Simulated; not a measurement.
ScAl3N4, ordered on the wurtzite lattice (P3m1) with 8 atoms a cell at its r2SCAN geometry, run at 2 levels of theory. (Calculated; spin-unpolarised; the phase may be known or hypothetical.)

The r2SCAN input:
```yaml
crystal:
  lattice:
    - [3.1960668104, 0.0, 0.0]
    - [-1.5980334052, 2.76787505, 0.0]
    - [0.0, 0.0, 10.2694547365]
  atoms:
    - { symbol: Al, position: [0.3333333333, 0.6666666667, 0.010954931] }
    - { symbol: Al, position: [0.3333333333, 0.6666666667, 0.4872518717] }
    - { symbol: Al, position: [0.6666666667, 0.3333333333, 0.2490182807] }
    - { symbol: Sc, position: [0.6666666667, 0.3333333333, 0.7459790645] }
    - { symbol: "N", position: [0.3333333333, 0.6666666667, 0.1959542717] }
    - { symbol: "N", position: [0.3333333333, 0.6666666667, 0.6706282122] }
    - { symbol: "N", position: [0.6666666667, 0.3333333333, 0.434217109] }
    - { symbol: "N", position: [0.6666666667, 0.3333333333, 0.9559962592] }
kpoints:
  mp_grid: { grid: [12, 12, 4] }
  band_path:
    path:
      - [0.0, 0.0, 0.0]
      - [0.5, 0.0, 0.0]
      - [0.3333333333, 0.3333333333, 0.0]
      - [0.0, 0.0, 0.5]
      - [0.5, 0.0, 0.5]
      - [0.3333333333, 0.3333333333, 0.5]
    npoints: 1
hamiltonian:
  xc: r2scan
scf:
  occupations: { method: fixed }
  n_extra_bands: 6
output:
  forces: true
  stress: true
  eigenvalues: true
  write_density: true
  write_potential: true
  elf: true
  volumetric_format: npy
```

Main results, then, where recorded, the levels near the gap in eV from the Fermi energy (columns number the bands from 0), one row a point of the path (Γ, M, K, A, L, H):
```
Crystal: 8 atoms, lattice volume = 90.847 Å³
Symmetry: 6 space group operations
Space group: P3m1 (ITA 156)
```
```
Basis set: ecut = 500 eV, 2299 PW (Γ)
k-points: 69 of 576 (time reversal used)
SCF converged after 8 iterations
Free energy (F): -5314.008451 eV
Fermi energy:    7.368451 eV
--- Forces (eV/Å), atoms counted from 1 ---
  atom   1  Al      0.00000      0.00000      0.00314
  atom   2  Al      0.00000      0.00000      0.00181
  atom   3  Al      0.00000      0.00000      0.00089
  atom   4  Sc      0.00000      0.00000      0.00137
  atom   5  N       0.00000      0.00000    -0.00085
  atom   6  N       0.00000      0.00000    -0.00197
  atom   7  N       0.00000      0.00000    -0.00157
  atom   8  N       0.00000      0.00000    -0.00238
--- Stress (GPa, compression-positive) ---
        0.004580       0.000000       0.000000
        0.000000       0.004580       0.000000
        0.000000       0.000000      -0.000504
  P = ⅓ Tr σ = 0.0029 GPa (0.029 kbar)
```
```tsv
band_17	band_18	band_19	band_20	band_21	band_22
-0.383	-0.383	-0.268	4.241	5.673	5.673
-0.956	-0.580	-0.453	3.954	4.868	6.026
-1.077	-0.887	0.000	3.437	4.901	6.260
-0.612	-0.370	-0.370	4.804	5.284	5.673
-0.862	-0.639	-0.375	3.844	4.983	6.020
-1.278	-0.647	-0.177	3.428	4.974	6.141
```

The r2SCAN gap is indirect, 3.43 eV (K to H), below the direct gap of 3.44 eV at K. Least and direct gap differ so little that the kind isn't settled.

PBE0. Against the first input these blocks differ (the band path and keys that only write files left aside):
```yaml
kpoints:
  mp_grid: { grid: [6, 6, 2] }
hamiltonian:
  xc: pbe0
```

```
Basis set: ecut = 420 eV, 1799 PW (Γ)
k-points: 14 of 72 (time reversal used)
Exchange kernel: α = 0.2500, full range, Wigner–Seitz truncation, v(0) = 12021.1141 eV·Å³, q-mesh 6×6×2
hybrid outer 1: dexx = +3.273e-2 eV, tail = 5.26e-5 eV
hybrid outer 2: dexx = +2.136e-6 eV, tail = 1.96e-8 eV, Δε = 2.42e-3 eV, ΔF = 9.22e-3 eV/Å
hybrid SCF converged: 2 outer / 14 inner (+3 warm-up)
Free energy (F): -5297.854151 eV
Fermi energy:    6.341486 eV
--- Forces (eV/Å), atoms counted from 1 ---
  atom   1  Al      0.00000      0.00000      0.08605
  atom   2  Al      0.00000      0.00000    -0.02200
  atom   3  Al      0.00000      0.00000      0.01671
  atom   4  Sc      0.00000      0.00000    -0.10819
  atom   5  N       0.00000      0.00000    -0.02095
  atom   6  N       0.00000      0.00000      0.15383
  atom   7  N       0.00000      0.00000    -0.01834
  atom   8  N       0.00000      0.00000    -0.08696
--- Stress (GPa, compression-positive) ---
       -0.515445       0.000000       0.000000
        0.000000      -0.515445       0.000000
        0.000000       0.000000      -0.958695
  P = ⅓ Tr σ = -0.6632 GPa (-6.632 kbar)
```
```tsv
band_17	band_18	band_19	band_20	band_21	band_22
-0.337	-0.337	-0.246	5.670	7.685	7.685
-0.970	-0.632	-0.467	5.556	6.456	7.555
-1.182	-0.891	0.000	5.038	6.678	7.898
-0.590	-0.324	-0.324	6.252	6.825	7.685
-0.939	-0.673	-0.382	5.420	6.570	7.582
-1.326	-0.718	-0.189	5.031	6.769	7.921
```

PBE0 gives an indirect gap of 5.03 eV, from K to H; the least direct gap is 5.04 eV at K. Least and direct gap differ so little that the kind isn't settled. The mean pressure at these positions is -0.7 GPa, compression counted positive. The stress of a hybrid is loosely converged here.

Small level splittings and stresses of the hybrids carry the error of their coarser meshes.

Totals of different functionals can't be compared.

The meshes of the hybrids are coarse, so their gaps aren't converged to the digits shown.

Wall-clock times with 8 atoms in the input: PBE band structure, 8.8 s on 2 threads; r2SCAN single point, 15 s on 2 threads; PBE0 single point, 22 s on one NVIDIA H100 GPU, with 2 threads; r2SCAN relaxation, 26 s on 2 threads; PBE relaxation, 29 s on 2 threads. They ran on 2 threads of AMD EPYC 7R13 (Zen 3), plus one NVIDIA H100 GPU for one of the runs. Launch command of the longest: `dft run input.yaml --threads 2 --pin off --max-ram 20275MiB --backend cpu --events-out ev --progress --plain --runs-dir out`. Each time covers all that its run computed. The hosts were shared, so the times are rough. The program was a development build.
